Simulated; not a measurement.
A relaxed cell of SiGe is given with its symmetry left out. The cell was found from a structure generator's guess, not taken from experiment.

Theory: DFT PBE, scalar-relativistic, plane waves, PAW. Cutoff 420 eV, Γ-centred mesh, Gaussian smearing, no spin polarisation.

```xyz
8
Lattice="6.8536 0.0000 0.0000 0.0000 6.8536 0.0000 0.0000 0.0000 3.9541" Properties=species:S:1:pos:R:3 pbc="T T T"
Si    4.6426    4.6426    0.0000
Si    1.2158    5.6378    1.9770
Si    5.6378    1.2158    1.9770
Si    2.2110    2.2110    0.0000
Ge    5.6218    5.6218    1.9770
Ge    1.2318    1.2318    1.9770
Ge    4.6586    2.1950    0.0000
Ge    2.1950    4.6586    0.0000
```

Energies over the elements count from the elements' standard structures at the same level, with no fitted energy shifts.

(1) Find its symmetry and describe it.

(2) What is its formation energy per atom?

(3) Is it a metal?

(4) From what recipe could a structure generator have reached it?

Results:

(1) P4_2/mnm (No. 136). Conventional cell: a = 6.854 Å, c = 3.954 Å. Si has 4 Ge at 2.41–2.45 Å; around Ge lie 4 Si at 2.41–2.45 Å.

(2) +0.12 eV/atom. A positive value: parting into the elements would lower its energy.

(3) It can't be told: the gap on the 6×6×10 mesh is only 0.02 eV.

(4) One such recipe: 4-connected net, two elements alternating (P4_2/mnm, No. 136). Other recipes can lead to the same cell.

The last run used a 6×6×10 mesh (in the run's order of axes) for its 8-atom cell and Gaussian smearing of 0.10 eV. A gap this small is below the smearing, so the run can't tell it from none. Symmetry constrained the relaxation, so the result can be a saddle point.

Wall time of the runs with 8 atoms in the input, where recorded: PBE single point, 9.1 s; PBE cell relaxation (2 runs), 55 s to 3.1 min each. They ran on one thread of Arm Neoverse V1. Launch command: `dft run input.yaml --threads 1 --pin off --max-ram 2560MiB --backend cpu --events-out ev --progress --plain --runs-dir out`. This isn't a like-for-like benchmark. The hosts were shared, and the program was a development build.
